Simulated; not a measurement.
Runs of the program on CrN. The structure is hexagonal, space group P-6m2 (No. 187). Conventional cell: a = 2.896 Å, b = 2.896 Å, c = 2.827 Å, α = 90.00°, β = 90.00°, γ = 120.00°. Cr (site symmetry -6m2) has 6 N at 2.19 Å as nearest neighbours. N (site symmetry -6m2) has 6 Cr at 2.19 Å as nearest neighbours. The cell comes from a database or a generator and needn't be the stable form of this composition.

```tsv
level	spin	U	fixed moment (μB)	cutoff (eV)	gap on the mesh (eV)	pressure (GPa)	moment (μB)
r2SCAN+U	off	Cr d U = 2 eV	-	500	none	-55.9	-
LDA+U	collinear, random start	Cr d U = 4 eV	-	420	none	-18.0	3.00
r2SCAN+U	collinear, ferromagnetic start	Cr d U = 2 eV	-	500	none	-11.1	3.00
r2SCAN+U	collinear, ferromagnetic start	Cr d U = 2 eV	3	500	-	-11.1	3.00
r2SCAN+U	collinear, ferromagnetic start	Cr d U = 8 eV	3	500	-	(a)	3.00
```

Alike in all rows: task single point; potentials or basis built-in PAW; cell as given; k mesh 7 × 7 × 7; smearing gaussian 0.05 eV.

**Question.** Estimate the missing entries.

**Answer.** (a) 9.7.

Caveats: the PAW data sets come from PBE, with cores solved anew for the run's functional, which leaves a small shift of forces and pressure; the magnetic or orbital state may not be the lowest (some runs); a cell with one magnetic atom can't hold antiferromagnetic order, which such compounds often take (some runs); the total moment is fixed, so each spin has its own Fermi level (some runs); the thresholds are loose for stress (some runs); the pressure on the cell as given is tens of GPa (some runs); U without spin polarisation on a metal has little footing (some runs).

A gap of «none» marks a metal or a gap under the smearing width.

Wall time of the runs with 2 atoms in the input: r2SCAN+U single point (4 runs), 2.4 to 25 s each; LDA+U single point, 16 s. They ran on 2 threads of Arm Neoverse V1. Launch command: `dft run input.yaml --threads 2 --pin off --max-ram 5632MiB --backend cpu --events-out ev --progress --plain --runs-dir out`. This isn't a like-for-like benchmark. The hosts were shared with other jobs. The program was a development build.
